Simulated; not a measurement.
Method: DFT PBE, scalar-relativistic, plane waves, PAW. Settings: cutoff 420 eV, Γ-centred meshes spaced at most about 0.3 Å⁻¹, and about 0.25 Å⁻¹ or finer for metals (2π included), Gaussian smearing. No spin polarisation.

Formation energies are uncorrected and refer to the elements' standard structures at the same level (O₂ as a molecule).

All energies are static (0 K, no zero-point motion). Only the structures computed here compete, so a lower one can exist. Spin–orbit coupling, which can matter for Pb, is left out.

A search for Ca3PbO gave 4 distinct relaxed structures, 1 of them from databases. Coordination counts Ca or Pb atoms around O (for each partner element, those within 1.25 times its shortest distance or 1.15 times the sum of covalent radii, where it is the nearest in units of that sum or under 1.3; the shortest distance is added where it exceeds 1.18 times the sum of covalent radii).

Q: What is the best candidate for Ca3PbO?

A: The one with the antiperovskite type, space group Pm-3m (No. 221), reached from: a cell as deposited in COD. It has a = 4.874 Å, 23.2 Å³/atom, no gap on the mesh. Around Ca lie 2 O at 2.44 Å, 4 Pb at 3.45 Å and 8 Ca at 3.45 Å; around Pb lie 12 Ca at 3.45 Å; O has 6 Ca at 2.44 Å. Its energy over the elements is −1.55 eV/atom. It is a structure that the Crystallography Open Database (COD) lists.

```cif
data_structure
_symmetry_space_group_name_H-M 'Pm-3m'
_symmetry_Int_Tables_number 221
_cell_length_a 4.8744
_cell_length_b 4.8744
_cell_length_c 4.8744
_cell_angle_alpha 90.000
_cell_angle_beta 90.000
_cell_angle_gamma 90.000
_cell_volume 115.81
loop_
_atom_site_label
_atom_site_type_symbol
_atom_site_symmetry_multiplicity
_atom_site_Wyckoff_symbol
_atom_site_fract_x
_atom_site_fract_y
_atom_site_fract_z
_atom_site_occupancy
Ca1 Ca 3 c 0.50000 0.00000 0.50000 1
Pb1 Pb 1 a 0.00000 0.00000 0.00000 1
O1 O 1 b 0.50000 0.50000 0.50000 1
```

Q: How much higher is the P6_3/mmc structure with 33.8 Å³/atom and coordination O 6 from 3.4 Å (reached from: hexagonal perovskite (2H) type (P6_3/mmc))?

A: 1.54 eV/atom. It has no gap on its mesh.

Q: How much higher is the R3m structure with 46.4 Å³/atom and coordination O 3 (reached from: TlCdF3 type (P1), changed on relaxing)?

A: 0.56 eV/atom. It has no gap on its mesh.
